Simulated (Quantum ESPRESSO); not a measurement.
# Si4H3C in Quantum ESPRESSO: settings compared

The runs below take Si4H3C through relaxation of the atoms, with LDA, PBEsol.

All numbers are computed with Quantum ESPRESSO 7.5; they aren't measurements. Logs are shortened: lines on timing, memory, paths and dates and some standing lists are left out, and cuts for length are marked.

**1. Starting point**

The cell holds a slab with vacuum, 16 atoms: a = 3.840 Å, b = 3.840 Å, c = 26.691 Å, α = 90.00°, β = 90.00°, γ = 60.00°.

**2. Relaxation of the atoms, LDA**

pw.in

```
&CONTROL
  calculation = 'relax'
  prefix = 'pwscf'
  outdir = './tmp'
  pseudo_dir = './pseudo'
  tprnfor = .true.
  disk_io = 'low'
  nstep = 40
  forc_conv_thr = 0.0004
  etot_conv_thr = 1d-05
/
&SYSTEM
  ibrav = 0
  nat = 16
  ntyp = 3
  ecutwfc = 45
  ecutrho = 360
  nbnd = 32
  occupations = 'smearing'
  smearing = 'fd'
  degauss = 0.00367493
/
&ELECTRONS
  conv_thr = 3.2d-09
  electron_maxstep = 120
  mixing_beta = 0.5
/
&IONS
  ion_dynamics = 'bfgs'
/
ATOMIC_SPECIES
Si    28.0850 si_lda_v1.uspp.F.UPF
C     12.0110 c_lda_v1.2.uspp.F.UPF
H      1.0080 h_lda_v1.4.uspp.F.UPF
CELL_PARAMETERS angstrom
   3.8402969286    0.0000000000    0.0000000000
   1.9201484643    3.3257946983    0.0000000000
   0.0000000000    0.0000000000   26.6906652639
ATOMIC_POSITIONS crystal
Si     0.0000000000    0.0000000000    0.6909031709
Si     0.3333333333    0.3333333333    0.6615334523
Si     0.3333333333    0.3333333333    0.5734242965
Si     0.6666666667    0.6666666667    0.5440545779
Si     0.6666666667    0.6666666667    0.4559454221
Si     0.0000000000    0.0000000000    0.4265757035
Si     0.0000000000    0.0000000000    0.3384665477
Si     0.3333333333    0.3333333333    0.3090968291
C      0.0000000000    0.0000000000    0.7613397816
H      0.1548502078    0.1548502078    0.7752023061
H      0.6902995845    0.1548502078    0.7752023061
H      0.1548502078    0.6902995845    0.7752023061
C      0.3333333333    0.3333333333    0.2386602184
H      0.1784831256    0.1784831256    0.2247976939
H      0.6430337489    0.1784831256    0.2247976939
H      0.1784831256    0.6430337489    0.2247976939
K_POINTS automatic
6 6 1 0 0 0
```

Potentials or basis: GBRV 1.5 LDA.

Command:

```bash
> OMP_NUM_THREADS=1 mpirun -n 8 pw.x -nk 2 -in pw.in > pw.out
```

pw.out:

```text
This program is part of the open-source Quantum ESPRESSO suite
     for quantum simulation of materials; please cite
[... 6 lines left out ...]
     using ibrav=0 with symmetry is DISCOURAGED, use correct ibrav instead

     K-points division:     npool     =       2
     Subspace diagonalization in iterative solution of the eigenvalue problem:
     a serial algorithm will be used

     --------------------
     sticks:   dense  smooth     PW     G-vecs:    dense   smooth      PW
     Min         321     162     49                66217    23452    3815
     Max         322     163     50                66264    23487    3828
     Sum        1285     649    199               264929    93851   15291

     Using Slab Decomposition

     bravais-lattice index     =            0
     lattice parameter (alat)  =       7.2571  a.u.
     unit-cell volume          =    2300.4682 (a.u.)^3
     number of atoms/cell      =           16
     number of atomic types    =            3
     number of electrons       =        46.00
     number of Kohn-Sham states=           32
     kinetic-energy cutoff     =      45.0000  Ry
     charge density cutoff     =     360.0000  Ry
     scf convergence threshold =      3.2E-09
     mixing beta               =       0.5000
     number of iterations used =            8  plain     mixing
     energy convergence thresh.=      1.0E-05
     force convergence thresh. =      4.0E-04
     Exchange-correlation=  SLA  PZ   NOGX NOGC
                           (   1   1   0   0   0   0   0)
     nstep                     =           40

     celldm(1)=   7.257109  celldm(2)=   0.000000  celldm(3)=   0.000000
     celldm(4)=   0.000000  celldm(5)=   0.000000  celldm(6)=   0.000000

     crystal axes: (cart. coord. in units of alat)
               a(1) = (   1.000000   0.000000   0.000000 )
               a(2) = (   0.500000   0.866025   0.000000 )
               a(3) = (   0.000000   0.000000   6.950157 )

     reciprocal axes: (cart. coord. in units 2 pi/alat)
               b(1) = (  1.000000 -0.577350  0.000000 )
               b(2) = (  0.000000  1.154701  0.000000 )
               b(3) = (  0.000000  0.000000  0.143882 )

     PseudoPot. # 1 for Si read from file:
     si_lda_v1.uspp.F.UPF
     Pseudo is Ultrasoft + core correction, Zval =  4.0
     Generated by new atomic code, or converted to UPF format
     Using radial grid of  899 points,  6 beta functions with:
                l(1) =   0
                l(2) =   0
                l(3) =   1
                l(4) =   1
                l(5) =   2
                l(6) =   2
     Q(r) pseudized with  8 coefficients,  rinner =    0.900   0.900   0.900
                                                       0.900   0.900

     PseudoPot. # 2 for C  read from file:
     c_lda_v1.2.uspp.F.UPF
     Pseudo is Ultrasoft + core correction, Zval =  4.0
     Generated by new atomic code, or converted to UPF format
     Using radial grid of  721 points,  4 beta functions with:
                l(1) =   0
                l(2) =   0
                l(3) =   1
                l(4) =   1
     Q(r) pseudized with  8 coefficients,  rinner =    1.100   1.100   1.100

     PseudoPot. # 3 for H  read from file:
     h_lda_v1.4.uspp.F.UPF
     Pseudo is Ultrasoft, Zval =  1.0
     Generated by new atomic code, or converted to UPF format
     Using radial grid of  615 points,  2 beta functions with:
                l(1) =   0
                l(2) =   0
     Q(r) pseudized with  8 coefficients,  rinner =    0.700

     atomic species   valence    mass     pseudopotential
     Si                4.00    28.08500     Si( 1.00)
     C                 4.00    12.01100     C ( 1.00)
     H                 1.00     1.00800     H ( 1.00)

     12 Sym. Ops., with inversion, found ( 6 have fractional translation)

   Cartesian axes
[... 94 lines left out ...]
     estimated scf accuracy    <       0.00150680 Ry

     iteration #  7     ecut=    45.00 Ry     beta= 0.50
     Davidson diagonalization with overlap
     c_bands:  1 eigenvalues not converged
     ethr =  3.28E-06,  avg # of iterations = 11.0

     negative rho (up, down):  3.054E-04 0.000E+00

     total energy              =    -107.03898555 Ry
     estimated scf accuracy    <       0.00013020 Ry
[... 25 lines left out ...]
     total energy              =    -107.03904389 Ry
     estimated scf accuracy    <       0.00000011 Ry

[... 63 further cycles ...]
     iteration #  7     ecut=    45.00 Ry     beta= 0.50
     Davidson diagonalization with overlap
     ethr =  8.49E-13,  avg # of iterations =  3.9

     negative rho (up, down):  2.979E-04 0.000E+00
[... 4 lines left out ...]
     iteration #  8     ecut=    45.00 Ry     beta= 0.50
     Davidson diagonalization with overlap
     ethr =  3.06E-13,  avg # of iterations =  2.0

     negative rho (up, down):  2.979E-04 0.000E+00

     End of self-consistent calculation

          k = 0.0000 0.0000 0.0000 ( 11813 PWs)   bands (ev):

   -12.1314 -12.1311 -10.1395  -9.5592  -8.8020  -8.1764  -4.9455  -3.9903
    -3.5238  -3.5238  -3.5238  -3.5238  -2.7190  -1.1480   0.5327   0.5327
     0.5917   0.8605   0.8605   1.2871   1.2871   1.5770   1.5770   3.0375
     3.0681   3.4612   3.8616   4.4394   4.4394   4.5843   4.6515   4.8882
[... 38 lines left out ...]
   -11.3456 -11.3456  -7.0787  -7.0787  -7.0766  -6.0159  -6.0159  -5.6613
    -5.6613  -5.1778  -4.6722  -4.6722  -4.4713  -4.4570  -2.7578  -2.7578
    -2.3672  -2.0757  -1.7479  -1.7479  -0.6845  -0.6669  -0.6669   3.7814
     3.7814   3.8229   5.2078   5.4976   5.4976   6.5245   6.5245   6.8799

     the Fermi energy is     1.9432 ev

!    total energy              =    -107.04190620 Ry
     estimated scf accuracy    <          6.1E-12 Ry
     smearing contrib. (-TS)   =      -0.00000469 Ry
     internal energy E=F+TS    =    -107.04190151 Ry

     The total energy is F=E-TS. E is the sum of the following terms:
     one-electron contribution =    -632.66515877 Ry
     hartree contribution      =     329.89688262 Ry
     xc contribution           =     -45.85500488 Ry
     ewald contribution        =     241.58137952 Ry

     convergence has been achieved in   8 iterations

     negative rho (up, down):  2.979E-04 0.000E+00

     Forces acting on atoms (cartesian axes, Ry/au):

     atom    1 type  1   force =     0.00000000    0.00000000   -0.00046458
     atom    2 type  1   force =     0.00000000    0.00000000   -0.00042483
     atom    3 type  1   force =     0.00000000    0.00000000    0.00009714
     atom    4 type  1   force =     0.00000000   -0.00000000   -0.00000768
     atom    5 type  1   force =     0.00000000   -0.00000000    0.00000768
     atom    6 type  1   force =     0.00000000   -0.00000000   -0.00009714
[... 8 lines left out ...]
     atom   15 type  3   force =     0.00022271   -0.00012858    0.00019256
     atom   16 type  3   force =     0.00000000    0.00025716    0.00019256

     Total force =     0.001228     Total SCF correction =     0.000005
     Energy error            =      5.5E-06 Ry
     Gradient error          =      4.6E-04 Ry/Bohr

     number of scf cycles    =   9
     number of bfgs steps    =   8

     energy             old  =    -107.0419007494 Ry
     energy             new  =    -107.0419062015 Ry

     CASE: energy            _new < energy            _old

     new trust radius        =       0.0008449870 bohr
     new conv_thr            =            3.2E-11 Ry

ATOMIC_POSITIONS (crystal)
Si               0.0000000000       -0.0000000000        0.6896135445
Si               0.3333333333        0.3333333333        0.6602789229
Si               0.3333333333        0.3333333333        0.5727040723
Si               0.6666666667        0.6666666667        0.5438205425
Si               0.6666666667        0.6666666667        0.4561794575
Si               0.0000000000       -0.0000000000        0.4272959277
Si              -0.0000000000        0.0000000000        0.3397210771
Si               0.3333333333        0.3333333333        0.3103864555
C               -0.0000000000        0.0000000000        0.7608288202
H                0.1545313744        0.1545313744        0.7759669607
H                0.6909372512        0.1545313744        0.7759669607
H                0.1545313744        0.6909372512        0.7759669607
C                0.3333333333        0.3333333333        0.2391711798
H                0.1788019590        0.1788019590        0.2240330393
H                0.6423960822        0.1788019590        0.2240330393
H                0.1788019590        0.6423960822        0.2240330393

     NEW-OLD atomic charge density approx. for the potential

     negative rho (up, down):  2.983E-04 0.000E+00

     Self-consistent Calculation

     iteration #  1     ecut=    45.00 Ry     beta= 0.50
     Davidson diagonalization with overlap
     ethr =  1.00E-06,  avg # of iterations =  2.0

     Threshold (ethr) on eigenvalues was too large:
     Diagonalizing with lowered threshold

     Davidson diagonalization with overlap
     ethr =  8.77E-10,  avg # of iterations =  4.6

     negative rho (up, down):  2.982E-04 0.000E+00
[... 58 lines left out ...]
     iteration #  8     ecut=    45.00 Ry     beta= 0.50
     Davidson diagonalization with overlap
     ethr =  1.00E-13,  avg # of iterations =  4.0

     negative rho (up, down):  2.982E-04 0.000E+00

     End of self-consistent calculation

          k = 0.0000 0.0000 0.0000 ( 11813 PWs)   bands (ev):

   -12.1297 -12.1294 -10.1415  -9.5601  -8.8028  -8.1770  -4.9460  -3.9890
    -3.5234  -3.5234  -3.5234  -3.5234  -2.7183  -1.1477   0.5308   0.5308
     0.5909   0.8594   0.8594   1.2862   1.2862   1.5759   1.5759   3.0363
     3.0674   3.4596   3.8605   4.4380   4.4380   4.5852   4.6519   4.8877
[... 38 lines left out ...]
   -11.3433 -11.3433  -7.0797  -7.0797  -7.0793  -6.0153  -6.0153  -5.6621
    -5.6621  -5.1789  -4.6736  -4.6736  -4.4709  -4.4567  -2.7586  -2.7586
    -2.3682  -2.0765  -1.7473  -1.7473  -0.6860  -0.6679  -0.6679   3.7801
     3.7801   3.8227   5.2069   5.4966   5.4966   6.5244   6.5244   6.8797

     the Fermi energy is     1.9418 ev

!    total energy              =    -107.04190805 Ry
     estimated scf accuracy    <          5.0E-12 Ry
     smearing contrib. (-TS)   =      -0.00000471 Ry
     internal energy E=F+TS    =    -107.04190334 Ry

     The total energy is F=E-TS. E is the sum of the following terms:
     one-electron contribution =    -632.71628217 Ry
     hartree contribution      =     329.92118634 Ry
     xc contribution           =     -45.85409137 Ry
     ewald contribution        =     241.60728385 Ry

     convergence has been achieved in   8 iterations

     negative rho (up, down):  2.982E-04 0.000E+00

     Forces acting on atoms (cartesian axes, Ry/au):

     atom    1 type  1   force =     0.00000000    0.00000000   -0.00021068
     atom    2 type  1   force =     0.00000000    0.00000000   -0.00036692
     atom    3 type  1   force =    -0.00000000    0.00000000    0.00015034
     atom    4 type  1   force =    -0.00000000   -0.00000000    0.00012806
     atom    5 type  1   force =     0.00000000    0.00000000   -0.00012806
     atom    6 type  1   force =    -0.00000000    0.00000000   -0.00015034
[... 8 lines left out ...]
     atom   15 type  3   force =     0.00001170   -0.00000676    0.00020891
     atom   16 type  3   force =     0.00000000    0.00001351    0.00020891

     Total force =     0.000840     Total SCF correction =     0.000005
     Energy error            =      1.8E-06 Ry
     Gradient error          =      3.7E-04 Ry/Bohr

     bfgs converged in  10 scf cycles and   9 bfgs steps
     (criteria: energy <  1.0E-05 Ry, force <  4.0E-04 Ry/Bohr)

     End of BFGS Geometry Optimization

     Final energy             =    -107.0419080477 Ry

Begin final coordinates

ATOMIC_POSITIONS (crystal)
Si               0.0000000000       -0.0000000000        0.6896135445
Si               0.3333333333        0.3333333333        0.6602789229
Si               0.3333333333        0.3333333333        0.5727040723
Si               0.6666666667        0.6666666667        0.5438205425
Si               0.6666666667        0.6666666667        0.4561794575
Si               0.0000000000       -0.0000000000        0.4272959277
Si              -0.0000000000        0.0000000000        0.3397210771
Si               0.3333333333        0.3333333333        0.3103864555
C               -0.0000000000        0.0000000000        0.7608288202
H                0.1545313744        0.1545313744        0.7759669607
H                0.6909372512        0.1545313744        0.7759669607
H                0.1545313744        0.6909372512        0.7759669607
C                0.3333333333        0.3333333333        0.2391711798
H                0.1788019590        0.1788019590        0.2240330393
H                0.6423960822        0.1788019590        0.2240330393
H                0.1788019590        0.6423960822        0.2240330393
End final coordinates

=------------------------------------------------------------------------------=
   JOB DONE.
=------------------------------------------------------------------------------=
```

It took 3.1 min on 8 MPI ranks of Intel Xeon Platinum 8259CL at 2.50GHz (Skylake/Cascade Lake), shared host; peak memory 1.7 GiB.

What came out:

| Property | Result |
| --- | --- |
| Free energy | -1456.3794 eV |
| Energy gained by relaxing | 2.4 meV/atom |
| Ionic steps | 10 |
| Largest force after relaxing | 0.009 eV/Å |
| Band gap on the k mesh | 0.75 eV, indirect (least direct gap 1.46 eV) |

Forces on the atoms (eV/Å):
```
Si   0.000  0.000 -0.005
Si   0.000  0.000 -0.009
Si   0.000  0.000  0.004
Si   0.000  0.000  0.003
Si   0.000  0.000 -0.003
Si   0.000  0.000 -0.004
Si   0.000  0.000  0.009
Si   0.000  0.000  0.005
C    0.000  0.000 -0.001
H    0.000  0.000 -0.005
H    0.000  0.000 -0.005
H    0.000  0.000 -0.005
C    0.000  0.000  0.001
H    0.000  0.000  0.005
H    0.000  0.000  0.005
H    0.000  0.000  0.005
```

The path:
```tsv
step	energy change (eV)	largest force (eV/Å)
1	0.0000	0.4482
2	-0.0187	0.3217
3	-0.0298	0.1534
4	-0.0338	0.1024
5	-0.0372	0.1000
6	-0.0384	0.0695
7	-0.0387	0.0343
8	-0.0389	0.0170
9	-0.0389	0.0119
10	-0.0390	0.0094
```

Final structure:
```xyz
16
Lattice="3.8403 0.0000 0.0000 1.9201 3.3258 0.0000 0.0000 0.0000 26.6907" Properties=species:S:1:pos:R:3 pbc="T T T"
Si    0.0000    0.0000   18.4062
Si    1.9201    1.1086   17.6233
Si    1.9201    1.1086   15.2859
Si    3.8403    2.2172   14.5149
Si    3.8403    2.2172   12.1757
Si    0.0000    0.0000   11.4048
Si    0.0000    0.0000    9.0674
Si    1.9201    1.1086    8.2844
C     0.0000    0.0000   20.3070
H     0.8902    0.5139   20.7111
H     2.9501    0.5139   20.7111
H     1.9201    2.2979   20.7111
C     1.9201    1.1086    6.3836
H     1.0300    0.5947    5.9796
H     2.8103    0.5947    5.9796
H     1.9201    2.1365    5.9796
```

[end of part 1 of 2]
